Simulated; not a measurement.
ThSeO (PbFCl-type structure)

The computed numbers are results of PBE, scalar-relativistic (no spin polarisation) in a plane-wave PAW code at 420 eV, 8×8×4 k-mesh, Gaussian smearing of 0.05 eV; PAW files: the program's generated set soft_2.

```yaml
crystal:
  lattice:
    - [4.03868, 0.00000, 0.00000]
    - [0.00000, 4.03868, 0.00000]
    - [0.00000, 0.00000, 7.10298]
  atoms:
    - { symbol: Th, position: [0.50000, 0.00000, 0.18747] }
    - { symbol: Th, position: [0.00000, 0.50000, 0.81253] }
    - { symbol: O, position: [0.00000, 0.00000, 0.00000] }
    - { symbol: O, position: [0.50000, 0.50000, 0.00000] }
    - { symbol: Se, position: [0.50000, 0.00000, 0.63636] }
    - { symbol: Se, position: [0.00000, 0.50000, 0.36364] }
```

The start was a prototype's sites filled with these elements; the Crystallography Open Database holds the compound in this structure.

Path: Γ–X–M–Γ–Z–R–A–Z | X–R | M–A, with Γ = (0.000, 0.000, 0.000), X = (0.000, 0.500, 0.000), M = (0.500, 0.500, 0.000), Z = (0.000, 0.000, 0.500), R = (0.000, 0.500, 0.500), A = (0.500, 0.500, 0.500) in reciprocal vectors of the calculation's cell.

**Question.** Is it a metal or an insulator, and if it has a gap, where are the band edges on this path?

**Answer.** An insulator with a gap of 0.79 eV on the path, the valence band topping at Γ and the conduction band bottoming at Γ; the smallest direct gap is 0.79 eV.

Bands as a text map, energy in eV from the Fermi level (dashes), each leg drawn with the same width:
```
  4.71 |** ****    *      ** *****    * *******  *******     ******      **
  4.32 |****  * ***     * ***********************  *******  *** ***    **  
  3.93 |********    ******  *******     **           * *  ** ***   ****    
  3.54 |  *  *******    *****        ***              * * ***              
  3.14 |*******************************************************************
  2.75 |*******************************************************************
  2.36 |*******************************************************************
  1.96 |*******************************  ************** *******************
  1.57 |*** **            * ****       **              *                   
  1.18 |   *               *    *******                 **                 
  0.79 |  *                 *    ****                    *                 
  0.39 |**                   ****                                          
  0.00 |-------------------------------------------------------------------
 -0.39 |**                  *****                                          
 -0.79 |****               ***** ***** **              ***                 
 -1.18 |  ****           **     **    ** **           ***                  
 -1.57 |   ***************        *  * *******   ******   *****************
 -1.96 |    ***  **     ** *     ***********  ****** *  **       **    ****
 -2.36 |*********  ****** *******    *    * **      *  *  *******  ****    
 -2.75 |  *****            *      *****              ** **                 
 -3.14 |  *******        ***    **    ** ******     ****  *********        
 -3.54 |**       **     **  ****       ***     *****                   ****
 -3.93 |******    **************      **      ****** **            ********
 -4.32 |  **  *  *  ** **  **   *********    *  *****  ***           ******
 -4.71 |    *****  *    ***             *** * **    ***   ******           
 -5.11 |   ********     ***           ********        **  *********        
 -5.50 |*******  ******** ****************  *       ******         ****    
 -5.89 |                 *     ****  ***     ******* * **              ****
        Γ      X      M      Γ      Z      R      A      ZX       RM      A
```

Formal charges Th⁴⁺, O²⁻, Se²⁻ balance and leave closed shells on every ion, so a band insulator is expected, and the gap is 0.79 eV.

Within 0.6 eV of the edges the projected states are 74 % Se 4p at the top of the valence band and 51 % Th 6d at the bottom of the conduction band. The valence edge mixes anion p with metal states, so the bond is partly covalent and the gap isn't a plain transfer from Se to Th.

Kohn–Sham gaps of semilocal functionals lie under measured ones, often by a third or more. These numbers lack spin–orbit coupling.

Run time: a run of the PBE single point behind this (6 atoms in its input) took 23 s on 4 threads of Arm Neoverse V2, with a peak memory of 0.78 GiB. Command: `dft run input.yaml --threads 4 --pin off --max-ram 6144MiB --backend cpu --events-out ev --progress --plain --runs-dir out`. The host was shared, so the time is rough. The program was a development build.
